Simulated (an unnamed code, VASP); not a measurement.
## One calculation of PtS2, two programs

The input INCAR:

```
SYSTEM = PtS2
PREC     = Accurate       ! precision mode
ENCUT    = 520            ! plane-wave cutoff, eV
EDIFF    = 1E-6           ! SCF threshold, eV
ISMEAR   = 0              ! smearing method
SIGMA    = 0.1            ! smearing width, eV
LREAL    = .False.        ! projectors in reciprocal space
LASPH    = .True.         ! aspherical terms in the spheres
NELM     = 80             ! most SCF steps
ALGO     = Normal         ! electronic algorithm
ISIF     = 2              ! what is computed and relaxed
LWAVE    = .False.        ! write WAVECAR
LCHARG   = .True.         ! write CHGCAR
LDIPOL   = .True.       
IDIPOL   = 3            
DIPOL    = 0.5 0.5 0.500
GGA      = PE             ! functional
IVDW     = 12             ! dispersion correction
LELF     = .True.         ! ELF
LVHAR    = .True.       
LVACPOTAV= .True.       
NBANDS   = 18             ! bands
```

File KPOINTS:

```
regular mesh
0
Gamma
  6 6 1
  0 0 0
```

Contents of POSCAR:

```
PtS2
1.0
    3.2804505600      0.0000000000      0.0000000000
   -1.6402252800      2.8409535208      0.0000000000
    0.0000000000      0.0000000000     32.0000000000
Pt S
1 2
Direct
    0.0000000000      0.0000000000      0.5000000000
    0.3333333333      0.6666666667      0.5434742254
    0.6666666667      0.3333333333      0.4565257746
```

Input for the unnamed code:

```yaml
crystal:
  lattice:
    - [3.28045056, 0.0, 0.0]
    - [-1.64022528, 2.8409535208, 0.0]
    - [0.0, 0.0, 32.0]
  atoms:
    - { symbol: Pt, position: [0.0, 0.0, 0.5] }
    - { symbol: S, position: [0.3333333333, 0.6666666667, 0.5434742254] }
    - { symbol: S, position: [0.6666666667, 0.3333333333, 0.4565257746] }
  periodic: [true, true, false]
basis:
  ecutwfc: 420
kpoints:
  mp_grid: { grid: [6, 6, 1] }
hamiltonian:
  xc: pbe
  dispersion: d3bj
scf:
  occupations: { method: gaussian, width: 0.1 }
output:
  forces: true
  stress: true
  eigenvalues: true
```

The cell was built by a generator and needn't be a form met in nature.

Alike in both runs: task single point; functional PBE; dispersion D3(BJ); k mesh 6 × 6 × 1; occupations gaussian, width 0.1 eV; no spin polarisation.

```csv
,VASP,unnamed code
version,VASP 6.6.1,unnamed code
potentials or method,"VASP PAW PBE potentials, release 64 (Pt, S)","scalar-relativistic, plane waves, PAW"
plane-wave cutoff (eV),520,420
valence electrons in the cell,22,30
```

The unnamed code gave:

* gap on the k mesh at the Fermi level (eV): 1.57
* least direct gap on the mesh (eV): 1.78
* rms of the force components (eV/Å): 0.078

**Question.** Which values does VASP return?

**Answer.** gap on the k mesh at the Fermi level (eV): 1.57; least direct gap on the mesh (eV): 1.78; rms of the force components (eV/Å): 0.054.

Atom by atom the forces differ by 0.023 eV/Å (rms over components). With one functional, cell and mesh, what is left measures potentials, basis and numerics. The two sets of potentials don't hold the same shells in valence.

Caveats: spin-orbit coupling is left out, which moves the levels of the heavy elements. A hybrid or GW would open this gap; PBE tends to underestimate it.

How long it took:

|  | unnamed code | VASP |
| --- | --- | --- |
| wall time | 2.1 s | not given |
| run on | 1 thread | 1 core |
| processor | AMD EPYC 9R14 (Zen 4) | Intel Xeon Platinum 8259CL (Skylake/Cascade Lake) |
| launch command | `dft run input.yaml --threads 1 --pin off --max-ram 3072MiB --backend cpu --events-out ev --progress --plain --runs-dir out` | `mpirun -np 1 vasp_std > vasp.out` |

Each time is that of a single run on a host shared with other jobs, which can slow it. A time includes anything else that the run computed. The unnamed code was a development build.
